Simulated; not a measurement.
## Charge transition levels of H started midway between two neighbours in rocksalt SrO

Supercell of 65 atoms (a = 10.245 Å, b = 10.245 Å, c = 10.245 Å, α = 90.00°, β = 90.00°, γ = 90.00°), the single k point (¼, ¼, ¼) without its symmetry partners, the program with PAW and plane waves, without spin–orbit coupling. Each charge state was relaxed with PBEsol; other functionals are single points on PBEsol atoms; where several starts ran, each row takes the lowest. The valence top and gap of the host come from its small cell on a dense mesh, with the band extrema sought between the mesh points, lined up by the mean potential. Energies hold the monopole and alignment terms (assumed dielectric constant 14.5) and put the Fermi level at the host's valence top.

PBEsol (host gap 3.20 eV):

| charge | energy less that of q = +1 (eV) | moment (μB) | nearest atoms to the placed atom or the middle of the vacant sites (Å) |
| --- | --- | --- | --- |
| +1 | 0.000 | 0 (no spin) | O 0.97, Sr 2.34, Sr 2.34, Sr 2.35, O 2.77, O 2.78 |
| 0* | 3.425 | 1.0 | O 1.05, Sr 2.31, Sr 2.31, Sr 2.31, O 3.01, O 3.02 |
| −1 | 4.989 | 0 (no spin) | Sr 2.17, Sr 2.17, Sr 2.17, Sr 2.17, O 2.45, O 2.45 |

Where do the PBEsol transition levels lie? A level (q/q′) is [E(q′) − E(q)]/(q − q′).

Among the charges computed, from the valence top: (+1/−1) at 2.49 eV.

HSE06 (host gap 4.79 eV):

```
charge  energy less that of q = +1 (eV)  moment (μB)  nearest atoms to the placed atom or the middle of the vacant sites (Å)
    +1                            0.000  0 (no spin)                       O 0.97, Sr 2.34, Sr 2.34, Sr 2.35, O 2.77, O 2.78
     0                            4.740          1.0                       O 1.05, Sr 2.31, Sr 2.31, Sr 2.31, O 3.01, O 3.02
    −1                            7.124  0 (no spin)                      Sr 2.17, Sr 2.17, Sr 2.17, Sr 2.17, O 2.45, O 2.45
```

Where do the HSE06 transition levels lie? A level (q/q′) is [E(q′) − E(q)]/(q − q′).

Among the charges computed, from the valence top: (+1/−1) at 3.56 eV. The state 0 is never the lowest among those computed.

By HSE06 the formation energies against the elements at the valence top are -2.18 eV (q = +1), 2.56 eV (q = 0), 4.94 eV (q = −1). Which of these states is stable with the Fermi level 1.20 eV above the valence top?

E(q) + q·E_F gives -0.98 eV (q = +1), 2.56 eV (q = 0), 3.74 eV (q = −1), so q = +1 (charges beyond the list could lie lower).

* the charge sits partly or wholly in a band of the host, so this cell can't place a level with this state, and a match or miss with it says little.

Semilocal functionals tend to spread a hole or an electron that a hybrid traps, and a hybrid on PBEsol atoms lacks the distortion that traps it.

Each state relaxed from few starts and may have missed a lower structure; the structure can change with the charge, also beyond the atoms listed.

By PBEsol the host's top filled band at this k point lies 0.20 eV below the valence top and its lowest empty band 0.50 eV above the conduction edge. A charge in those bands shifts the levels by as much, and the point-charge term doesn't apply to it.

Wall-clock times: PBEsol single point (6 runs), 0.3 to 30 s each on 7 to 8 threads, plus one NVIDIA GB300 GPU for 3 of the runs; HSE06 single point (9 runs), 2.8 s to 7.7 min each on 7 to 8 threads, plus one NVIDIA GB300 GPU for 4 of the runs; PBEsol relaxation (3 runs, 65 atoms), 19 s to 3.9 min each on 7 to 8 threads, plus one NVIDIA GB300 GPU for one of the runs. They ran on 7 to 8 threads of Arm Neoverse V2 (where recorded), plus one NVIDIA GB300 GPU for 8 of the runs. This isn't a like-for-like benchmark. Some machines were shared, and the program was a development build.
